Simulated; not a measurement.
Theory: DFT PBE, scalar-relativistic, plane waves, PAW. Settings: cutoff 420 eV, Γ-centred meshes spaced at most about 0.3 Å⁻¹, and about 0.25 Å⁻¹ or finer for metals (2π included), Gaussian smearing. No spin polarisation in the final relaxations.

Each of these unrelaxed guesses is relaxed in cell and atoms within its symmetry. A guess keeps its type if space group and coordination stay and the shape of the cell changes little (axis ratios within about 15 %, angles within 6°); the volume may change.

1. SiF

```
Si F
1.0
     0.00000    2.34921    2.34921
     2.34921    0.00000    2.34921
     2.34921    2.34921    0.00000
Si F
1 1
Cartesian
  0.0000 0.0000 0.0000
  2.3492 2.3492 2.3492
```

2. Li2GeN

```
Li Ge N
1.0
     2.88686    0.00000    0.00000
     0.00000    4.27054    0.00000
     0.00000    0.00000    4.54330
Li Ge N
2 1 1
Direct
  0.50000 0.00000 0.22105
  0.50000 0.50000 0.77934
  0.00000 0.00000 0.68951
  0.00000 0.50000 0.31010
```

Task: Which keep their type?

Result: Guess 1 keeps its type.

```csv
guess,kept,start group,end group,V start (Å³/atom),V end,"b/a and c/a, end over start",nearest neighbours start,nearest neighbours end
1,yes,Fm-3m,Fm-3m,13.0,16.0,"1.00, 1.00","F 6, Si 6","F 6, Si 6"
2,no,Pmm2,Pmm2,14.0,13.8,"0.78, 0.97","Ge 12, Li 12, N 12","Ge 2, Li 2/8, N 4"
```

Neighbours count within 15 % of an atom's shortest distance; end groups are read at 0.02 Å (0.05 Å in metals).

In SiF Fm-3m, Li2GeN Pmm2 an odd number of electrons in the primitive cell allows no gap without spin; a larger cell or a magnetic state could open one. Cells relaxed within their symmetry can be saddle points.

In counts of neighbours, a slash parts the counts of unlike sites.

Of two of the runs behind this (PBE cell relaxation; inputs of 2 to 4 atoms), the shorter needed 15 s of wall time and the longer 9.3 min, on one thread of Arm Neoverse V2 or Intel Xeon at 2.5 GHz (Skylake/Cascade Lake). Launch command: `dft run input.yaml --threads 1 --pin off --max-ram 2560MiB --backend cpu --events-out ev --progress --plain --runs-dir out`. The hosts were shared, so the times are rough. The program was a development build.
